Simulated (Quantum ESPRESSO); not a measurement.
CoP: single point with PBEsol

The system is CoP.

```xyz
2
Lattice="0.0000 2.3108 2.3108 2.3108 0.0000 2.3108 2.3108 2.3108 0.0000" Properties=species:S:1:pos:R:3 pbc="T T T"
Co    2.3108    2.3108    2.3108
P     0.0000    0.0000    0.0000
```

The cell was built by a generator and needn't be a form met in nature.

```json
{
  "Program": "Quantum ESPRESSO 7.5",
  "Task": "single point",
  "Functional": "PBEsol",
  "Potentials or basis": "SSSP 1.3 efficiency PBE",
  "Cutoff": "748 eV",
  "Density cutoff": "5987 eV",
  "k mesh": "10 × 10 × 10",
  "Occupations": "fermi-dirac, width 0.05 eV",
  "Spin": "collinear spin, ferromagnetic start",
  "Starting moments": "[2.0, 0.0] μB"
}
```

- Pressure: -6.6 GPa
- Band gap on the k mesh: none (metal or under the smearing width)
- Net moment: 0.00 μB per cell
- Absolute moment: 0.00 μB per cell
- Valence electrons inside the program's atomic spheres: Co 15.31; P 2.71

Levels at points of the mesh, in eV from the Fermi level:
Spin up:
```csv
k point,band 9,band 10,band 11,band 12,band 13,band 14
"(0.00, 0.00, 0.00)",-1.98,-1.98,1.58,1.58,1.58,9.63
"(0.00, 0.00, -0.50)",-0.97,-0.97,-0.40,4.58,4.58,5.35
"(0.00, -0.50, -0.50)",-1.79,-1.51,-0.72,-0.72,0.03,3.41
```
Spin down:
```tsv
k point	band 8	band 9	band 10	band 11	band 12	band 13	band 14	band 15
(0.00, 0.00, 0.00)	-2.03	-1.98	-1.98	1.58	1.58	1.58	9.63	10.48
(0.00, 0.00, -0.50)	-3.77	-0.97	-0.97	-0.40	4.58	4.58	5.35	6.56
(0.00, -0.50, -0.50)	-1.79	-1.79	-1.51	-0.72	-0.72	0.03	3.41	6.97
```

Wall time 68 s on 1 thread of Arm Neoverse V2, on a shared host, peak memory 0.16 GiB.

Caveat: the potentials were made for another functional, which shifts forces and pressure; the starting moments collapsed, and a magnetic state may lie lower.
